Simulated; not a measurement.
Method: DFT PBE, scalar-relativistic, plane waves, PAW, and for the lanthanide a 4f-in-core norm-conserving potential. Settings: cutoff 690 eV, Γ-centred meshes spaced at most about 0.3 Å⁻¹, and about 0.25 Å⁻¹ or finer for metals (2π included), Gaussian smearing. No spin polarisation in the final relaxations.

These are static total energies at zero pressure.

Compare these two cells of TbGa2F, each relaxed at this level.

1.

```cif
data_structure
_symmetry_space_group_name_H-M 'P6/mmm'
_symmetry_Int_Tables_number 191
_cell_length_a 5.3011
_cell_length_b 5.3011
_cell_length_c 4.2992
_cell_angle_alpha 90.000
_cell_angle_beta 90.000
_cell_angle_gamma 120.000
_cell_volume 104.63
loop_
_atom_site_label
_atom_site_type_symbol
_atom_site_symmetry_multiplicity
_atom_site_Wyckoff_symbol
_atom_site_fract_x
_atom_site_fract_y
_atom_site_fract_z
_atom_site_occupancy
Tb1 Tb 1 b 0.00000 0.00000 0.50000 1
Ga1 Ga 2 d 0.33333 0.66667 0.50000 1
F1 F 1 a 0.00000 0.00000 0.00000 1
```

2.

```cif
data_structure
_symmetry_space_group_name_H-M 'P4/mmm'
_symmetry_Int_Tables_number 123
_cell_length_a 4.4136
_cell_length_b 4.4136
_cell_length_c 4.5655
_cell_angle_alpha 90.000
_cell_angle_beta 90.000
_cell_angle_gamma 90.000
_cell_volume 88.93
loop_
_atom_site_label
_atom_site_type_symbol
_atom_site_symmetry_multiplicity
_atom_site_Wyckoff_symbol
_atom_site_fract_x
_atom_site_fract_y
_atom_site_fract_z
_atom_site_occupancy
Tb1 Tb 1 d 0.50000 0.50000 0.50000 1
Ga1 Ga 2 g 0.00000 0.00000 0.74249 1
F1 F 1 c 0.50000 0.50000 0.00000 1
```

Question: Which form is favoured at zero pressure, and by what margin per atom?

Answer: Cell 2 is lower, by 45 meV/atom. Cell 1 has space group P6/mmm (No. 191), 26.2 Å³/atom and no gap on its mesh; cell 2 has space group P4/mmm (No. 123), 22.2 Å³/atom and no gap. Counting Ga or Tb atoms around F (for each partner element, those within 1.25 times its shortest distance or 1.15 times the sum of covalent radii, where it is the nearest in units of that sum or under 1.3), cell 1 and cell 2 both have F 2. The denser one is the lower, and pressure would at first widen the difference. Both come from invented guesses. A third cell relaxed alike, in P4/mmm, lies 51 meV/atom below the lower of the two.

Cells relaxed within their symmetry can be saddle points.

The lanthanide is trivalent by construction, without f bands, f moments or other valences.

Time and hardware: 3 of the runs behind this (PBE cell relaxation; inputs of 4 atoms) needed 2.8 to 6.2 min of wall time each, on one thread of Arm Neoverse V2. Launch command: `dft run input.yaml --threads 1 --pin off --max-ram 2560MiB --backend cpu --events-out ev --progress --plain --runs-dir out`. The hosts were shared, and the program was a development build.
